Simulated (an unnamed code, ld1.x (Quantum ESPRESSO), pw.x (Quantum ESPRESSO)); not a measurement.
From atom to crystal: RRKJ potential for Li

```
Element                 : Li
Generator               : ld1.x (Quantum ESPRESSO) 7.5
Type                    : norm-conserving RRKJ (Kleinman–Bylander form)
Functional              : PBE
Relativity              : scalar-relativistic
Frozen core             : [He]
Valence charge          : 1
Reference configuration : 2s0 2p1
Partial waves           : 2p (bound): rc 4.20 bohr; 3d channel at 0.45 Ry: rc 3.90 bohr; 2s (bound, empty): rc 2.75 bohr
Local potential         : the s channel
Core correction         : Bessel-smoothed model core inside 2.35 bohr
```

Atomic tests: cutoffs needed: 6 Ry and 6 Ry (the cutoffs (Ry, on a coarse ladder) from which the occupation-weighted sum of valence levels, in a spherical-Bessel basis at the reference potential, stays within 10 and 1 mRy of its value at 400 Ry); ghost test: no extra level below or beside the all-electron valence levels (p, d, s, f tested) (spherical-Bessel basis up to 400 Ry, 20 bohr box); largest excitation error: -4.2 meV (all-electron minus pseudo) for 2s1 2p0, out of 2 test configurations.

Crystal test: fcc Li in pw.x 7.5, no spin, 13³ k-points, Fermi–Dirac smearing 0.01 Ry, cutoffs 50/200 Ry. The reference is all-electron LAPW (unnamed code) with the same functional, mesh and smearing; V0 and B0 come from Birch–Murnaghan fits to the pressures at five volumes. Errors are pseudo minus all-electron; Δ is the rms difference of the E(V) curves that follow from these fits, minima aligned, over ±6 % about the mean V0. Mesh and smearing are coarse, so the numbers serve the comparison and aren't converged zero-temperature values; the lattice is a test structure that the element need not adopt.

| V (Å³/atom) | P all-electron (GPa) | P pseudo (GPa) |
| --- | --- | --- |
| 19.331 | 0.71 | -0.47 |
| 19.839 | 0.31 | -0.77 |
| 20.348 | -0.05 | -1.03 |
| 20.857 | -0.37 | -1.27 |
| 21.365 | -0.66 | -1.48 |

All-electron: a0 = 4.329 Å (V0 = 20.28 Å³/atom), B0 = 13.7 GPa.

Pseudopotential: mean pressure error (GPa): -1.00. The pressure does not cross zero within the volumes sampled, so no fit is given. The largest radius (4.20 bohr) exceeds half the bond length (2.90 bohr), so the spheres overlap, which is one possible source of error among others. This is a poor potential for the solid.

Q: At the middle volume, how do free energy and pressure move when the wave cutoff is lowered (ecutrho kept at four times it)?

A:

```tsv
cutoff (Ry)	shift of F (meV/atom)	shift of P (GPa)
22	+0.2	+0.00
30	+0.1	-0.00
40	+0.0	+0.00
```

The run at the middle volume (84 k-points, 5 iterations) took about 5.5 s on one core of a shared host (Neoverse-V1, 32 threads, 247 GiB, load 13).
